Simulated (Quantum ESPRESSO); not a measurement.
TePd:

```xyz
2
Lattice="0.0000 3.3106 3.3106 3.3106 0.0000 3.3106 3.3106 3.3106 0.0000" Properties=species:S:1:pos:R:3 pbc="T T T"
Pd    0.0000    0.0000    0.0000
Te    1.6553    1.6553    1.6553
```

Measurements of this composition are mostly on another form, of space group No. 194.

Base run:

| Property | Result |
| --- | --- |
| Program | Quantum ESPRESSO 7.5 |
| Functional | LDA |
| Potentials or basis | GBRV 1.5 LDA |
| Cutoff | 612 eV |
| Density cutoff | 4898 eV |
| k mesh | 5 × 5 × 5 |
| Occupations | gaussian, width 0.05 eV |
| Spin | collinear spin, ferromagnetic start |
| Starting moments | [2.0, 0.0] μB |
| Hubbard terms | Pd d U = 6 eV |

Its results: band gap on the k mesh none (metal or under the smearing width); pressure -11.6 GPa; net moment 0.08 μB per cell.

**Question.** The run is repeated on the same cell with these changes: hubbard terms from Pd d U = 6 eV to Pd d U = 8 eV. What comes out?

**Answer.** Band gap on the k mesh none (metal or under the smearing width); pressure -11.1 GPa; net moment 0.03 μB per cell.

Caveats: the U is typed as a test and isn't derived for this compound.

Of two timed runs behind this (LDA+U single point; inputs of 2 atoms), the shorter took 19 s of wall time and the longer 23 s, on 2 MPI ranks of Arm Neoverse V1. The hosts were shared, so the times are rough.
